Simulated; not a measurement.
# Settings compared: SrBiIO2

Run with:

```bash
dft run input.yaml --threads 1 --pin off --max-ram 2560MiB --backend cpu --events-out ev --progress --plain --runs-dir out
```

The input file (plane waves):

```yaml
crystal:
  lattice:
    - [5.74140424, -0.03031723, 0.00231251]
    - [2.90563984, -6.83578911, 0.0712229]
    - [-0.00225817, 0.05939267, -5.70333637]
  atoms:
    - { symbol: I, position: [0.724648, 0.501542, 0.745784] }
    - { symbol: I, position: [0.244273, 0.481226, 0.264542] }
    - { symbol: O, position: [0.216808, 0.018528, 0.008137] }
    - { symbol: O, position: [0.726145, 0.015397, 0.513978] }
    - { symbol: O, position: [0.757641, 0.990721, 0.984034] }
    - { symbol: O, position: [0.23768, 0.003462, 0.512075] }
    - { symbol: Sr, position: [0.403459, 0.200629, 0.753433] }
    - { symbol: Sr, position: [0.591337, 0.822414, 0.248765] }
    - { symbol: Bi, position: [0.068635, 0.848332, 0.736826] }
    - { symbol: Bi, position: [0.920614, 0.146287, 0.252443] }
kpoints:
  mp_grid: { grid: [4, 3, 3], shift: [0.0, 0.5, 0.0] }
magnetization:
  spin_polarized: false
scf:
  occupations: { method: fermi_dirac, width: 0.0172 }
hamiltonian:
  pseudopotentials: { kind: paw }
  xc: r2scan
basis:
  ecutwfc: 500
output:
  forces: true
  stress: true
  eigenvalues: true
```

Origin of the cell: a known structure type with other elements, at an estimated volume, so it need not be a known compound.

Output of this run (shortened):

```
Pseudopotentials: kind: paw
Pseudopotential: I, paw, valence charge 17, recommended cutoff 500 eV (meta_gga), I.paw
Pseudopotential: O, paw, valence charge 6, recommended cutoff 500 eV (meta_gga), O.paw
Pseudopotential: Sr, paw, valence charge 10, recommended cutoff 500 eV (meta_gga), Sr.paw
Pseudopotential: Bi, paw, valence charge 15, recommended cutoff 500 eV (meta_gga), Bi.paw
Functional definition: r2SCAN
  exchange = r2scan_x(k0 = k0, k1 = k1, a1 = a1)
  correlation = r2scan_c
Crystal: 10 atoms, lattice volume = 223.313 Å³
Basis set: ecut = 500 eV, 5685 PW (Γ), exchange–correlation on 180×240×180 points (64 copies of the dense FFT grid, shifted against one another)
Bands: 65, of which v1, the nominal top of the filled ones, is band 54 counted from 1 (53 counted from 0)
[… 15 lines left out …]
Initial density: superposition of atomic densities (neutral atoms: chi_scale 0, normalization atom), corrected by the library's trained network
Functional: x = r2scan, c = r2scan; τ floored in thin density (d = 2e-4 eV/Å³)
SCF iter   1: F=—  HF=-49271.628244 eV  Δρ=6.39e-3  dr2=1.07e-1  dr2_τ=2.63e-1  defer=3
SCF iter   2: F=—  HF=-49271.851393 eV  Δρ=3.67e-3  dr2=1.20e-2  dr2_τ=4.03e-3  defer=109
SCF iter   3: F=—  HF=-49271.854720 eV  Δρ=1.60e-3  dr2=3.58e-3  dr2_τ=2.97e-4  defer=52
SCF iter   4: F=—  HF=-49271.855167 eV  Δρ=3.44e-4  dr2=2.32e-4  dr2_τ=2.35e-5  defer=52
SCF iter   5: F=—  HF=-49271.855163 eV  Δρ=1.43e-4  dr2=4.04e-5  dr2_τ=5.17e-6  defer=52
SCF iter   6: F=—  HF=-49271.854965 eV  Δρ=5.41e-5  dr2=5.83e-6  dr2_τ=7.37e-7  defer=52
SCF iter   7: F=—  HF=-49271.854966 eV  Δρ=1.13e-5  dr2=1.94e-7  dr2_τ=2.92e-8  defer=52
SCF iter   8: F=-49271.854966 eV  HF=-49271.854966 eV  Δρ=3.03e-6  dr2=1.85e-8  dr2_τ=1.03e-9
SCF 1 converged in 8 iterations: F = -49271.854966 eV  dr2 = 1.85e-8
SCF converged after 8 iterations
Free energy (F): -49271.854966 eV
Harris-Foulkes:  -49271.854966 eV  (|F-HF|=1.02e-8)
Internal energy: -49271.854966 eV  (E = F + TS)
E sigma→0 (E₀):  -49271.854966 eV
Fermi energy:    9.100013 eV
--- Per-component energies (eV) ---
  E_band       = -1134.424773
  E_kinetic    = 2182.410807
  E_local      = -9649.094927  (includes V_loc(G=0)·N_el)
  E_nonlocal   = 1545.136766
  E_hartree    = 3881.771843
  E_xc         = -1149.681700
  E_vxc        = -1376.796887  (∫ρ·V_xc dr)
  E_paw        = -37129.238979  (= ΣΔE_a)
  E_vpaw       = -1683.143112  (= ΣTr[D̂ρ^β])
  E_aug_tail   = 0.003381  (compensation charges beyond the density's cutoff)
  E_vtau       = 83.510783  (kinetic-family band-sum trace: ∫τ·v_τ [+ j·A + Jᵃ·Aᵃ] dr)
  E_ewald      = -8954.639521
  E_core_change = 1.477364  (= ΣΔE_core)
  E_smearing   = -0.000000  (= −TS)
  Σ components = -49271.854966   (vs F -49271.854966, Δ=0.00e0)
--- Forces (eV/Å), atoms counted from 1 ---
  atom   1  I      0.268387    -0.219537    -0.193747
  atom   2  I     -0.059323    -0.327523     0.249388
[… 3 lines left out …]
  atom   6  O     -1.304443     0.040478     0.398508
  atom   7  Sr    -0.896600    -0.425237    -0.639809
  atom   8  Sr    -0.381103     0.447325     0.171316
  atom   9  Bi     0.055233    -0.909476    -0.439518
  atom  10  Bi    -0.414721    -0.435556    -0.165926
  max |Σ_I F_I| component: 5.44e-5 eV/Å
--- Stress (GPa, compression-positive) ---
        2.855688       0.908654       1.626815
        0.908654       1.656622       0.835212
        1.626815       0.835212       3.319569
  P = ⅓ Tr σ = 2.6106 GPa (26.106 kbar)
```

The same input was run again with these changes:

1. `hamiltonian.xc` r2scan → pbesol; `scf.initial_density.chi_scale` default → 0.1; `scf.convergence.dr2_threshold` default → 0.0001
2. `scf.occupations.width` 0.0172 → default; `scf.occupations.method` fermi_dirac → tetrahedron
3. `basis.ecutwfc` 500 → "400 eV"
4. `scf.convergence.dr2_threshold` default → 1.0e-09

| run | end | SCF iterations | P (GPa) | max force component (eV/Å) | moment (μB) | ΔE(σ→0) (meV/atom) |
| --- | --- | --- | --- | --- | --- | --- |
| base | converged | 8 | 2.61 | 2.047 | – | 0 |
| 1 | converged | 7 | 1.07 | 1.714 | – | – |
| 2 | converged | 8 | 2.61 | 2.047 | – | 0.00 |
| 3 | converged | 8 | 2.61 | 2.045 | – | 5.64 |
| 4 | converged | 10 | 2.61 | 2.047 | – | 0.00 |

Energies are compared only where functional, datasets, charge and starting cell are the same.

Not properties of the system: run 1 (too coarse or loose: `scf.convergence.dr2_threshold` = 0.0001).

Caveats of the base run: no spin-orbit coupling, though heavy elements are present.

Run 1: the SCF threshold is loose for forces.
Run 2: forces and stress under tetrahedra may miss the slope of the energy.
Run 3: the cutoff lies below the datasets' advice.

Time of the base run: 59 s on 1 thread of Arm Neoverse V2 (shared host), peak memory 1 GiB, from the program's own first density.
